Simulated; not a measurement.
## two structures of CsH: a comparison of enthalpies under pressure, step by step

Program: the DFT code, driven from Python.

At the Python prompt:
```pycon
>>> import dft as az
>>> import numpy as np
>>> from tabulate import tabulate
>>> def zincblende(a_site, b_site, a):
...     return (
...         az.Lattice.fcc(a)
...         .space_group(216)
...         .atom(a_site, (0, 0, 0))
...         .atom(b_site, (0.25, 0.25, 0.25))
...         .primitive()
...     )
...
>>> def nias(first, second, a):
...     return (
...         az.Lattice.from_parameters(a, a, 1.6 * a, alpha=90, beta=90, gamma=120)
...         .space_group(194)
...         .atom(first, (0, 0, 0))
...         .atom(second, (1 / 3, 2 / 3, 0.25))
...     )
...
>>> def run_phase(name, crystal, pressure=0.0):
...     calc = (
...         crystal.calculation()
...         .functional("r2scan")
...         .pseudopotentials("nc")
...         .scf(max_iterations=100, algorithm="density_mixing")
...         .kpoints(spacing=0.4)
...         .occupations("fermi_dirac", width=0.01)
...     )
...     calc = calc.relax(force_tolerance=0.02, cell=True, pressure=pressure)
...     return calc.run()
...
>>> def volume_per_atom(outcome):
...     return abs(np.linalg.det(outcome.lattice.cell_ang)) / len(outcome.lattice.sites)
...
>>> phases = {}
>>> phases["zincblende"] = zincblende("Cs", "H", 6.81)
>>> phases["NiAs"] = nias("Cs", "H", 4.51)
>>> # H = E + PV, with 1 eV per cubic angstrom equal to 160.2 GPa
>>> pressures = [0, 15, 30, 45]
>>> enthalpy, volume = {name: [] for name in phases}, {name: [] for name in phases}
>>> for p in pressures:
...     for name, crystal in phases.items():
...         o = run_phase(name, crystal, pressure=p)
...         volume[name].append(volume_per_atom(o))
...         enthalpy[name].append(o.report["energy_sigma0_ev"] / len(o.lattice.sites) + p * volume[name][-1] / 160.21766)
...
DeckWarning: basis.ecutwfc = 1180 eV, auto-derived from the records' recommended cutoffs: set by H (normal level)
>>> gap = np.array(enthalpy["NiAs"]) - np.array(enthalpy["zincblende"])
>>> rows = [(p, va, vb, 1000 * d) for p, va, vb, d in zip(pressures, volume["zincblende"], volume["NiAs"], gap)]
>>> print(tabulate(rows, headers=["P (GPa)", "V zincblende (A^3/atom)", "V NiAs (A^3/atom)", "H(NiAs) - H(zincblende) (meV/atom)"], floatfmt=".4f", tablefmt="github"))
|   P (GPa) |   V zincblende (A^3/atom) |   V NiAs (A^3/atom) |   H(NiAs) - H(zincblende) (meV/atom) |
|-----------|---------------------------|---------------------|--------------------------------------|
|         0 |                   42.5858 |             32.4964 |                             -65.4676 |
|        15 |                   20.8844 |             18.9998 |                            -459.0994 |
|        30 |                   16.3694 |             15.8297 |                            -560.2954 |
|        45 |                   13.8420 |             14.0627 |                            -570.9605 |
>>> crossings = [p0 - g0 * (p1 - p0) / (g1 - g0) for p0, p1, g0, g1 in zip(pressures, pressures[1:], gap, gap[1:]) if g0 * g1 < 0]
>>> print("crossing near", [round(float(p), 1) for p in crossings], "GPa") if crossings else print("no crossing in this range")
no crossing in this range
```

These settings explore the input space; cutoff and mesh may be short of convergence. Such functionals run on norm-conserving files made under PBE, which can move pressures by some GPa. At a fixed pressure a relaxation lowers the enthalpy F + PV, while F alone can rise. For the metals among these phases the mesh is modest: differences between phases can be off by up to 40 meV an atom. Warnings are shown shortened and without file and line. Only these two structures are compared, at zero temperature and with their symmetry kept; either may be hypothetical, and another phase may be lower than both. Differences under about 40 meV an atom lie within the error of mesh and functional. The cells are prototypes set up for this calculation and needn't exist. Hardware and time: 7.6 min on 1 thread of Intel(R) Xeon(R) Platinum 8488C (Sapphire Rapids), on a shared host, peak memory 1.6 GiB.
